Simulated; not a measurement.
All numbers below come from DFT PBE, scalar-relativistic, plane waves, PAW. Cutoff 420 eV, Γ-centred meshes of about 0.25 Å⁻¹ or finer for metals and 0.3 Å⁻¹ for insulators (2π included), Gaussian smearing. No spin polarisation.

All energies are static (0 K, no zero-point motion).

Two forms of La₄Hf₂O were relaxed alike.

A.

Space group P4/mmm (No. 123). a = 3.500 Å, b = 3.500 Å, c = 15.313 Å, α = 90.00°, β = 90.00°, γ = 90.00°
```csv
atom,site,symmetry,x,y,z
La,2h,4mm,0.5000,0.5000,0.1908
La,1a,4/mmm,0.0000,0.0000,0.0000
La,1d,4/mmm,0.5000,0.5000,0.5000
Hf,2g,4mm,0.0000,0.0000,0.6540
O,1c,4/mmm,0.5000,0.5000,0.0000
```

B.

Space group I-42m (No. 121). a = 8.762 Å, b = 8.762 Å, c = 5.634 Å, α = 90.00°, β = 90.00°, γ = 90.00°
| atom | site | symmetry | x | y | z |
| --- | --- | --- | --- | --- | --- |
| La | 8i | ..m | 0.6529 | 0.6529 | 0.7466 |
| Hf | 4c | 222. | 0.0000 | 0.5000 | 0.5000 |
| O | 2a | -42m | 0.0000 | 0.0000 | 0.0000 |

Question: Which form is favoured at zero pressure, and by what margin per atom?

Answer: A is lower, by 69 meV/atom. A has space group P4/mmm (No. 123), 26.8 Å³/atom and no gap on its mesh; B has space group I-42m (No. 121), 30.9 Å³/atom and no gap. Counting Hf or La atoms around O (for each partner element, those within 1.25 times its shortest distance or 1.15 times the sum of covalent radii, where it is the nearest in units of that sum or under 1.3; a plus sign parts groups by distance over the sum of covalent radii), A has O 4+2 and B has O 4. The denser one is the lower, and pressure would at first widen the difference. In A, La on a site of symmetry 4mm has 1 O at 2.92 Å, 4 Hf at 3.43 Å, 4 La at 3.50 Å and 4 La at 3.83 Å; Hf has 8 La at 3.42–3.43 Å and 4 Hf at 3.50 Å; O is surrounded by 4 La at 2.47 Å and 2 La at 2.92 Å; 2 more sites not described. In B, La is surrounded by 1 O at 2.35 Å, 4 Hf at 3.60–3.62 Å and 7 La at 3.70–3.92 Å; Hf is surrounded by 2 Hf at 2.82 Å and 8 La at 3.60–3.62 Å; O has 4 La at 2.35 Å. Both come from trial cells of a structure search.

These runs have no spin–orbit coupling, which can matter for Hf. A magnetic state wasn't ruled out in cells without spin, among them I-42m. With atoms moved at random, A came back, yet its phonons dip to 17i cm⁻¹, so its stability is open. Other cells relaxed within their symmetry can be saddle points.

Wall-clock times, where recorded: PBE cell relaxation (2 runs, 7 atoms), 4.2 to 6.7 min each on one thread; PBE phonon run, 22 min on 3 threads. They ran on Intel Xeon at 2.7 GHz. Launch command of the longest: `dft run input.yaml --threads 3 --pin off --max-ram 7680MiB --backend cpu --events-out ev --progress --plain --runs-dir out`. Each time covers all that its run computed. The hosts were shared, and the program was a development build.
